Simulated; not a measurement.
# CrAs: relaxation of cell and atoms

The calculation used DFT, PBE, PAW with the program's default frozen-core files, scalar-relativistic.

Command: `dft run input.yaml --threads 1 --pin off --max-ram 3072MiB --backend cpu --events-out ev --progress --plain --runs-dir out` The run took about 42 s on 1 thread of a shared machine.

```yaml
crystal:
  lattice:
    - [0.0, 2.8316896116, 2.8316896116]
    - [2.8316896116, 0.0, 2.8316896116]
    - [2.8316896116, 2.8316896116, 0.0]
  atoms:
    - { symbol: Cr, position: [0.0, 0.0, 0.0], spin: 3.0 }
    - { symbol: As, position: [0.25, 0.25, 0.25] }
magnetization:
  spin_polarized: true
kpoints:
  mp_grid: { grid: [10, 10, 10] }
scf:
  occupations: { method: fermi_dirac, width: 0.05 }
hamiltonian:
  xc: pbe
  pseudopotentials: { kind: paw }
output:
  forces: true
  stress: true
relax:
  f_tol: 0.005
  max_steps: 80
  cell: {}
```

The run is spin-polarised from parallel moments and ends with 3.00 μB in the cell; other orders may lie lower.

The cell is built from the zincblende type as a first guess.

The cutoff is 420 eV; energies and pressures of the walk include the program's estimate of the Pulay term.

Each frame lists the cell vectors (Å), then Cartesian positions (Å); symmetry keeps all forces zero. Free energies count from the first step, -8233.3861 eV.

The walk took 4 evaluations in all; steps that aren't listed are left out.

Step 1: E = 0.0 meV, P = -0.71 GPa

```
cell 0.0000 2.8317 2.8317 2.8317 0.0000 2.8317 2.8317 2.8317 0.0000
Cr    0.0000    0.0000    0.0000
As    1.4158    1.4158    1.4158
```

Problem. How does the relaxation end?

Solution. It converges, with a = 5.644 Å, b = 5.644 Å, c = 5.644 Å, α = 90.00°, β = 90.00°, γ = 90.00° (conventional cell, space group F-43m). The last solve (on a basis chosen afresh for the final cell, so its energy is not quite comparable) gives E = -1.0 meV, P = 0.00 GPa:
```
cell 0.0000 2.8219 2.8219 2.8219 0.0000 2.8219 2.8219 2.8219 0.0000
Cr    0.0000    0.0000    0.0000
As    1.4110    1.4110    1.4110
```
